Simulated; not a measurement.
Theory: DFT PBE, scalar-relativistic, plane waves, PAW. Settings: cutoff 420 eV, Γ-centred meshes spaced at most about 0.3 Å⁻¹, and about 0.25 Å⁻¹ or finer for metals (2π included), Gaussian smearing. Cells run with spin keep no moment; the others have no spin polarisation.

Each guess is relaxed in cell and atoms at zero pressure, on a coarse mesh first where it starts far from rest and then on a converged one. The steps can't lower the symmetry of the start, but it can rise. Energies are static (0 K, no zero-point motion).

Two unrelaxed guesses for Al4NF:

Guess 1.

Space group F-43m (No. 216). a = 6.887 Å, b = 6.887 Å, c = 6.887 Å, α = 90.00°, β = 90.00°, γ = 90.00°
| atom | site | symmetry | x | y | z |
| --- | --- | --- | --- | --- | --- |
| Al | 16e | .3m | 0.8757 | 0.3757 | 0.1243 |
| N | 4a | -43m | 0.0000 | 0.0000 | 0.0000 |
| F | 4c | -43m | 0.2500 | 0.2500 | 0.2500 |

Guess 2.

Space group P4/mmm (No. 123). a = 3.409 Å, b = 3.409 Å, c = 5.876 Å, α = 90.00°, β = 90.00°, γ = 90.00°
```
atom  site  symmetry       x       y       z
  Al    2f      mmm. 0.5000  0.0000  0.0000
  Al    2g       4mm  0.0000  0.0000  0.2770
   N    1a     4/mmm  0.0000  0.0000  0.0000
   F    1d     4/mmm  0.5000  0.5000  0.5000
```

Question: Which guess leads to the lower structure, and by how much?

Answer: Guess 2 ends lower, by 0.66 eV/atom. Guess 1: F-43m at 13.6 Å³/atom → F-43m at 16.6 Å³/atom; Guess 2: P4/mmm at 11.4 Å³/atom → P4/mmm at 17.9 Å³/atom. The shortest distance is 2.59 Å (Al–Al) in the end of guess 1 and 1.85 Å (Al–N) in the end of guess 2. End of guess 1. Conventional cell: a = 7.356 Å. Around Al lie 6 Al at 2.59–2.61 Å, 3 N at 3.05 Å and 3 F at 3.05 Å; N has 12 Al at 3.05 Å and 4 F at 3.19 Å (long against the sum of covalent radii); F is surrounded by 12 Al at 3.05 Å and 4 N at 3.19 Å (long against the sum of covalent radii). End of guess 2. Conventional cell: a = 3.692 Å, c = 7.894 Å. Al on a site of symmetry mmm has 2 N at 1.85 Å, 4 Al at 2.61 Å and 4 Al at 3.21 Å; N is surrounded by 4 Al at 1.85 Å and 2 Al at 2.63 Å; F has 8 Al at 2.92 Å (long against the sum of covalent radii); 1 more site not described.

Ends held by symmetry can be saddle points. Neither end is the lowest form computed: that has space group P-43m (No. 215) and lies 0.45 eV/atom below the better end. Even the lowest of the cells shown lies +0.05 eV/atom against the elements. Some types were kept out of the candidates beforehand, so the set may lack a known form.
